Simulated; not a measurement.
Phases of BP at 180 GPa

Structure types of BP are relaxed in primitive cells with their symmetry kept at 180 GPa, on PAW files; LAPW relaxes the small cells further and takes the PAW cell for the others (marked *). The enthalpy is E + pV at zero temperature, without zero-point motion. Only the types listed were tried, and differences under about 5 meV/atom are mesh noise. The real phase may be another.

Level of theory: DFT with PBE, scalar-relativistic, in the program; Fermi–Dirac smearing of 0.08 eV, no spin polarisation. LAPW: all electrons, basis error target 0.5 meV/atom; PAW: frozen-core files, cutoff 420 eV.

k meshes: rocksalt 18×18×18, CsCl 16×16×16, zincblende 17×17×17, wurtzite 13×13×7, NiAs 14×14×8.

Problem. Which type is lowest in enthalpy, and by how much?

Solution. rocksalt, 317 meV/atom below distorted NiAs. The whole table:

```json
{"start type": "rocksalt", "ends as": "rocksalt, Fm-3m", "a, b, c (Å)": "3.690, 3.690, 3.690", "V (Å³/atom)": "6.28", "H − H(lowest), LAPW (meV/atom)": "0.0", "same, PAW": "0.0"}
{"start type": "CsCl", "ends as": "CsCl, Pm-3m", "a, b, c (Å)": "2.301, 2.301, 2.301", "V (Å³/atom)": "6.09", "H − H(lowest), LAPW (meV/atom)": "535.3", "same, PAW": "533.2"}
{"start type": "zincblende", "ends as": "zincblende, F-43m", "a, b, c (Å)": "3.887, 3.887, 3.887", "V (Å³/atom)": "7.34", "H − H(lowest), LAPW (meV/atom)": "369.2", "same, PAW": "377.7"}
{"start type": "wurtzite*", "ends as": "wurtzite, P6_3mc", "a, b, c (Å)": "2.717, 2.717, 4.595", "V (Å³/atom)": "7.34", "H − H(lowest), LAPW (meV/atom)": "381.8", "same, PAW": "390.1"}
{"start type": "NiAs*", "ends as": "distorted NiAs, P6_3/mmc", "a, b, c (Å)": "2.405, 2.405, 5.068", "V (Å³/atom)": "6.35", "H − H(lowest), LAPW (meV/atom)": "317.5", "same, PAW": "317.1"}
```

Timing: 10 timed runs behind this (inputs of 2 to 4 atoms) took 7.6 to 73 s of wall time each (median 32 s), on one thread of Arm Neoverse V1. Launch command: `dft run input.yaml --threads 1 --pin off --max-ram 3584MiB --backend cpu --events-out ev --progress --plain --runs-dir out`. The hosts were shared, so the times are rough. The program was a development build.
